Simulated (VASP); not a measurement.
TlBr, 2 atoms in the cell. Symmetry: R-3m, No. 166, trigonal system. The conventional cell has a = 4.869 Å, b = 4.869 Å, c = 11.007 Å, α = 90.00°, β = 90.00°, γ = 120.00°. Around Tl (site symmetry -3m) lie 6 Br at 3.36 Å. Br (site symmetry -3m) is surrounded by 6 Tl at 3.36 Å. The cell was built by a generator and needn't be a form met in nature. The cell isn't the ideal one: epitaxial_111 strain +3.0%.

```yaml
Program: VASP 6.6.1
Task: single point
Functional: HSE06
Potentials_or_basis: VASP PAW PBE potentials, release 64 (Tl_d, Br)
Cutoff: 520 eV
k_mesh: 4 × 4 × 4
Occupations: gaussian, width 0.01 eV
Spin: no spin polarisation
Dipole_correction: no
Exchange_at_q_=_0: truncated
Grid_for_exact_exchange_PRECFOCK: Normal
Screening_parameter: 0.2079 1/A
Further_INCAR_settings: ALGO = Normal; EDIFF = 1e-07; NBANDS = 17
```

Potentials or basis: VASP PAW PBE potentials, release 64 (Tl_d, Br).

The run is started by

```sh
$ cat potpaw_PBE.64/Tl_d/POTCAR potpaw_PBE.64/Br/POTCAR > POTCAR
$ cp INCAR.step1 INCAR
$ mpirun -np 1 vasp_std > vasp.out
$ cp INCAR.step2 INCAR
$ mpirun -np 1 vasp_std > vasp.out
```

Hardware: 1 thread of AMD EPYC 9R45 96-Core Processor (Zen 5), with other jobs on the host.

Problem. Estimate the wall time of this run.

Solution. It took 13 min on 1 thread of AMD EPYC 9R45 96-Core Processor (Zen 5), on a shared host, peak memory 0.3 GiB. Counts: scf iterations 9, k points 13.
